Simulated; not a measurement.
**³³S nuclear quadrupole resonance in Tl2S**

Cell: a structure deposited in the COD, ions relaxed with PBE at fixed cell.

Space group R3:H (No. 146); a = 12.1500, c = 18.1900 Å, γ = 120.00°.

| site | Wyckoff | site symmetry | x | y | z |
| --- | --- | --- | --- | --- | --- |
| Tl1 | 9b | 1 | 0.4585 | 0.8674 | 0.5897 |
| Tl4 | 9b | 1 | 0.8027 | 0.5756 | 0.5695 |
| Tl7 | 9b | 1 | 0.1412 | 0.2404 | 0.5661 |
| Tl10 | 9b | 1 | 0.5766 | 0.7737 | 0.7727 |
| Tl13 | 9b | 1 | 0.2044 | 0.0806 | 0.4175 |
| Tl16 | 9b | 1 | 0.2014 | 0.0769 | 0.7517 |
| S19 | 3a | 3. | 0.0000 | 0.0000 | 0.0375 |
| S20 | 3a | 3. | 0.0000 | 0.0000 | 0.3060 |
| S21 | 3a | 3. | 0.0000 | 0.0000 | 0.6382 |
| S22 | 9b | 1 | 0.6685 | 0.9928 | 0.3597 |
| S25 | 9b | 1 | 0.3329 | 0.9914 | 0.6478 |

One atom of each set is listed; the run and its k-mesh use a cell of 27 atoms with edges of 9.27, 9.27, 9.27 Å.

Method: Kohn–Sham DFT, PBE, plane waves and PAW (field gradients read without the response of the frozen cores, which leaves them typically 4 to 6 % off), scalar-relativistic, 420 eV cutoff, Γ-centred 3×3×3 k-points, Fermi–Dirac smearing 0.02 eV.

³³S: I = 3/2, Q = -69.40 mb (year-2017 value). Static lattice, zero field.

(1) Predict the zero-field ³³S lines of each site.

## Answers

(1) For I = 3/2 there is one line, ν = (|C_Q|/2)(1 + η²/3)^½.

```
site  atoms  V_zz (10²¹ V/m²)  C_Q (MHz)     η  line frequencies (MHz)
 S19      1             -1.32       2.21  0.00                    1.10
 S20      1             -1.36       2.28  0.00                    1.14
 S21      1             -0.87       1.45  0.00                   0.727
 S22      3             -1.82       3.05  0.41                    1.57
 S25      3             -1.44       2.42  0.27                    1.22
```

An axis of threefold or higher order runs through S19, S20 and S21, so V_zz lies along it and η is zero.

Without spin–orbit coupling the gradients at and beside Tl can be off by some per cent, at some sites by more. With a gap of 1.0 eV on this mesh, small gradients can still move by 0.1 × 10²¹ V/m² or more as the k-mesh gets denser.

Hardware: 1 thread of Intel Xeon Platinum 8259CL CPU @ 2.50GHz (Skylake/Cascade Lake) (x86_64; 16 cores open to the job, memory cap 3.0 GiB, no GPU), a shared host with a load of 0.3 a core. Wall time 1.8 min, CPU time 1.8 min, peak memory 1.4 GiB.
